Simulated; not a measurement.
Input

```yaml
crystal:
  lattice:
    - [2.8194054199, 0.0, 0.0]
    - [-1.40970271, 2.4416767172, 0.0]
    - [0.0, 0.0, 9.2081781015]
  atoms:
    - { symbol: W, position: [0.0, 0.0, 0.0] }
    - { symbol: W, position: [0.0, 0.0, 0.5] }
    - { symbol: W, position: [0.3333333333, 0.6666666667, 0.25] }
    - { symbol: W, position: [0.6666666667, 0.3333333333, 0.75] }
hamiltonian:
  xc: r2scan
  pseudopotentials:
    kind: paw
    paw:
      W: "pseudopotentials/W.paw"
basis:
  ecutwfc: 500
  fft_grid_basis: typed
kpoints:
  mp_grid: { grid: [13, 13, 4], shift: [0, 0, 0] }
magnetization:
  spin_polarized: false
scf:
  occupations: { method: fermi_dirac, width: 0.1 }
relax:
  max_steps: 60
  f_tol: 0.01
  cell: {}
```

Output

```
Engine: dft, x86_64-unknown-linux-gnu
Pseudopotentials: kind: paw
Pseudopotential: W, paw, valence charge 14, recommended cutoff 500 eV (meta_gga) 
Functional definition: r2SCAN
  parameter k0 = 0.174
  parameter k1 = 0.065
  parameter a1 = 4.9479
  exchange = r2scan_x(k0 = k0, k1 = k1, a1 = a1)
  correlation = r2scan_c
Crystal: 4 atoms, lattice volume = 63.390 Å³
Basis set: ecut = 500 eV, 1593 PW (Γ), exchange–correlation on 96×96×288 points (64 copies of the dense FFT grid, shifted against one another)
Bands: 34, of which v1, the nominal top of the filled ones, is band 28 counted from 1 (27 counted from 0)
Symmetry: 24 space group operations
Space group: P63/mmc (ITA 194), of the structure as read, at distance tolerance 4.0e-5 Å
k-points: 63 of 676
Non-local potential: W, projectors of the file, l = 0: 3, l = 1: 2, l = 2: 2, l = 3: 1
PAW form: soft (Blöchl's): semilocal exchange-correlation on the pseudo side does not see the compensation charge
PAW frozen core: W, regenerated for the run's functional (the file was generated under x = pbe(κ = 0.804, μ = 0.2195149727645171), c = pbe(β = 0.06672455060314922))
PAW one-centre angular grid: W, 590 points (default); XC on 160 Gauss nodes
Initial density: superposition of atomic densities (neutral atoms: chi_scale 0, normalization atom), corrected by the library's trained network
Initial wavefunctions: pseudopotential atomic-orbital guess
Functional: x = r2scan, c = r2scan; τ floored in thin density (d = 2e-4 eV/Å³)
SCF iter   1: F=—  HF=-41586.746866 eV  |F-HF|=—  |Δ(HF+E_count)|=         —  Δρ=9.12e-3  dr2=4.27e-2  dr2_τ=1.87e-1  ethr=1.77e-3  ⟨swp⟩=5.0  Hψ=8506  notcnv=0
SCF iter   2: F=—  HF=-41586.795450 eV  |F-HF|=—  |Δ(HF+E_count)|=   4.86e-2  Δρ=5.25e-3  dr2=1.22e-2  dr2_τ=8.19e-4  ethr=7.62e-5  ⟨swp⟩=2.0  Hψ=3289  notcnv=0
SCF iter   3: F=—  HF=-41586.794342 eV  |F-HF|=—  |Δ(HF+E_count)|=   1.11e-3  Δρ=1.30e-3  dr2=1.93e-3  dr2_τ=4.42e-4  ethr=2.19e-5  ⟨swp⟩=2.0  Hψ=2952  notcnv=0
SCF iter   4: F=—  HF=-41586.794176 eV  |F-HF|=—  |Δ(HF+E_count)|=   1.65e-4  Δρ=4.05e-4  dr2=9.31e-5  dr2_τ=6.97e-6  ethr=3.44e-6  ⟨swp⟩=2.1  Hψ=2787  notcnv=0
SCF iter   5: F=—  HF=-41586.794176 eV  |F-HF|=—  |Δ(HF+E_count)|=   3.00e-8  Δρ=9.30e-5  dr2=5.13e-6  dr2_τ=1.16e-6  ethr=1.66e-7  ⟨swp⟩=2.2  Hψ=2799  notcnv=0
SCF iter   6: F=—  HF=-41586.794176 eV  |F-HF|=—  |Δ(HF+E_count)|=   2.32e-7  Δρ=2.09e-5  dr2=1.93e-7  dr2_τ=1.61e-8  ethr=9.15e-9  ⟨swp⟩=2.1  Hψ=2849  notcnv=0
SCF iter   7: F=-41586.794176 eV  HF=-41586.794176 eV  |F-HF|=1.52e-9  |Δ(HF+E_count)|=   3.17e-8  Δρ=3.63e-6  dr2=4.76e-9  dr2_τ=2.20e-10  ethr=1.79e-10  ⟨swp⟩=4.5  Hψ=6896  notcnv=0
...
iter 1 solved again at ethr=2.48e-9 eV; its pass at ethr=3.10e-3 eV (dr2=1.39e-6 eV) is discarded
SCF iter   1: F=—  HF=-41587.051394 eV  |F-HF|=—  |Δ(HF+E_count)|=         —  Δρ=1.25e-6  dr2=6.88e-10  dr2_τ=3.17e-10  ethr=2.48e-9  ⟨swp⟩=4.1  Hψ=15706  notcnv=0
SCF iter   2: F=—  HF=-41587.051394 eV  |F-HF|=—  |Δ(HF+E_count)|=   2.38e-7  Δρ=7.46e-7  dr2=2.09e-10  dr2_τ=2.65e-11  ethr=1.23e-12  ⟨swp⟩=2.9  Hψ=4423  notcnv=0
SCF iter   3: F=—  HF=-41587.051394 eV  |F-HF|=—  |Δ(HF+E_count)|=  3.64e-11  Δρ=2.20e-7  dr2=5.85e-11  dr2_τ=1.23e-11  ethr=1.00e-12  ⟨swp⟩=1.0  Hψ=2142  notcnv=0
SCF iter   4: F=-41587.051394 eV  HF=-41587.051394 eV  |F-HF|=1.46e-11  |Δ(HF+E_count)|=  1.46e-11  Δρ=5.49e-8  dr2=6.94e-13  dr2_τ=5.22e-13  ethr=1.00e-12  ⟨swp⟩=4.3  Hψ=6788  notcnv=0
SCF 9 converged in 4 iterations: F = -41587.051394 eV  dr2 = 6.94e-13
relax step   9: F+E_penalty+E_count = -41587.05139444 eV  Δ(F+E_penalty+E_count) = -5.136e-6 eV  max|allowed force component| = 4.973e-17 eV/Å  Δτ_max = 0.0000 Å  P = +0.002 GPa  Ω = 65.082 Å³  stress off target by 2.39e-3 GPa  SCF on the basis re-selected at this cell (its energy is not comparable with the rows above)  (4 SCF iters)
basis re-selected at this cell: Δ(F+E_penalty+E_count) = -5.136e-6 eV, ΔP = +0.000 GPa vs the last step (what re-selecting the basis moved, of the pressure what is left beyond the Pulay correction that the steps carried, after the strain that the cell walked since its last selection, with what the two solves' SCF thresholds leave and, on support functions, any second-order correction that the steps lacked; it is no measure of the basis error at this ecutwfc). This SCF's stress stands 2.39e-3 GPa from its target on what of the cell is left free (relax.cell.stress_tol is 5.00e-2 GPa) and its largest allowed force component is 4.97e-17 eV/Å (relax.f_tol is 1.00e-2 eV/Å): within both
SCF converged after 4 iterations
Free energy (F): -41587.051394 eV
Harris-Foulkes:  -41587.051394 eV  (|F-HF|=1.46e-11)
Internal energy: -41586.936314 eV  (E = F + TS)
E sigma→0 (E₀):  -41586.993854 eV
Entropy (-TS):   -0.115081 eV (-28.770 meV/atom)
Fermi energy:    21.488246 eV
--- Per-component energies (eV) ---
  E_band       = -414.248843
  E_kinetic    = 1801.244955
  E_local      = -2490.678429  (includes V_loc(G=0)·N_el)
  E_nonlocal   = 6.160318
  E_hartree    = 892.957131
  E_xc         = -994.755941
  E_vxc        = -1037.970912  (∫ρ·V_xc dr)
  E_paw        = -34372.722478  (= ΣΔE_a)
  E_vpaw       = -532.735304  (= ΣTr[D̂ρ^β])
  E_aug_tail   = -0.000199  (compensation charges beyond the density's cutoff)
  E_vtau       = 53.816450  (kinetic-family band-sum trace: ∫τ·v_τ [+ j·A + Jᵃ·Aᵃ] dr)
  E_ewald      = -6426.789877
  E_core_change = -2.351795  (= ΣΔE_core)
  E_smearing   = -0.115081  (= −TS)
  E_closure    = 0.000000  (closes the sum)
  Σ components = -41587.051394   (vs F -41587.051394, Δ=0.00e0)
--- Forces (eV/Å), atoms counted from 1 ---
  atom   1  W      0.00000000     0.00000000     0.00000000
  atom   2  W      0.00000000     0.00000000     0.00000000
  atom   3  W      0.00000000    -0.00000000     0.00000000
  atom   4  W     -0.00000000     0.00000000     0.00000000
  max |Σ_I F_I| component: 2.31e-17 eV/Å
--- Stress (GPa, compression-positive) ---
        0.002225       0.000000       0.000000
        0.000000       0.002225       0.000000
        0.000000       0.000000       0.002390
  P = ⅓ Tr σ = 0.0023 GPa (0.023 kbar)
--- Relaxed structure (7 steps of the walk, 7 accepted, 2 SCFs on fresh bases) ---
  F+E_penalty+E_count = -41587.05139444 eV   max|allowed force component| = 4.973e-17 eV/Å   (the final SCF, on the basis selected at the relaxed cell)
  cell:  # Å, volume = 65.0817 Å³
    - [2.764768908884991, 2.8308021358154192e-11, 0.0]
    - [-1.3823844544670112, 2.3943601106736323, 0.0]
    - [0.0, 0.0, 9.831290693207821]
  atoms:
    - { symbol: W, position: [-2.0425887885316693e-35, 1.1092127656747325e-35, -1.0212611770667649e-38] }
    - { symbol: W, position: [9.681249526961188e-35, -2.0540977153123156e-36, 0.4999999999999999] }
    - { symbol: W, position: [0.33333333333333337, 0.6666666666666666, 0.24999999999999994] }
    - { symbol: W, position: [0.6666666666666667, 0.33333333333333326, 0.7499999999999999] }
```

Launched by

```sh
dft run input.yaml --threads 1 --pin off --max-ram 3584MiB --backend cpu --events-out ev --progress --plain --runs-dir out
```

On 1 thread of Intel(R) Xeon(R) Platinum 8259CL CPU @ 2.50GHz (Skylake/Cascade Lake) (shared host) this took about 150 s of wall time and 130 s of CPU time.
